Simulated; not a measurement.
The calculation used DFT PBE, scalar-relativistic, plane waves, PAW. Settings: cutoff 420 eV, Γ-centred meshes spaced at most about 0.3 Å⁻¹, and about 0.25 Å⁻¹ or finer for metals (2π included), Gaussian smearing. No spin polarisation.

These are static total energies at zero pressure.

Compare these two cells of Sn5GeN2, each relaxed at this level.

A. Space group Cmmm (No. 65), orthorhombic, a = 6.989 Å, b = 7.492 Å, c = 7.504 Å. Sn on a site of symmetry mmm has 2 N at 3.18 Å, 8 Sn at 3.35 Å and 4 N at 3.54 Å; around Sn on a site of symmetry 2 lie 2 Ge at 3.01 Å, 2 N at 3.07 Å, 5 Sn at 3.18–3.49 Å, 2 N at 3.70 Å and 2 Sn at 3.75 Å; Ge has 8 Sn at 3.01 Å and 4 N at 3.79 Å; around N lie 1 N at 1.12 Å, 5 Sn at 3.07–3.18 Å, 6 Sn at 3.54–3.70 Å and 2 Ge at 3.79 Å.

B. Space group I4/m (No. 87), tetragonal, a = 7.839 Å, c = 5.906 Å. Around Sn on a site of symmetry m lie 2 N at 2.21 Å, 1 Ge at 2.92 Å and 1 Sn at 3.07 Å; Sn on a site of symmetry 4/m has 2 Ge at 2.95 Å and 4 Sn at 3.07 Å; Ge has 6 Sn at 2.92–2.95 Å; N has 4 Sn at 2.21 Å.

Question: Which is lower in energy, and by how much?

Answer: B is lower, by 110 meV/atom. A has space group Cmmm (No. 65), 24.6 Å³/atom and no gap on its mesh; B has space group I4/m (No. 87), 22.7 Å³/atom and no gap. The shortest distance is 1.12 Å (N–N) in A and 2.21 Å (Sn–N) in B. A holds N–N pairs as short as in free N₂ molecules (shortest 1.12 Å); in B the shortest N–N distance is 2.95 Å. The denser one is the lower, and pressure would at first widen the difference. Even the lower one lies +0.16 eV/atom against the reference forms of the elements (uncorrected), so neither is stable at this level. Both come from invented guesses.

The zero gap of I4/m may come from the functional, which often closes small gaps. Cells relaxed within their symmetry can be saddle points.
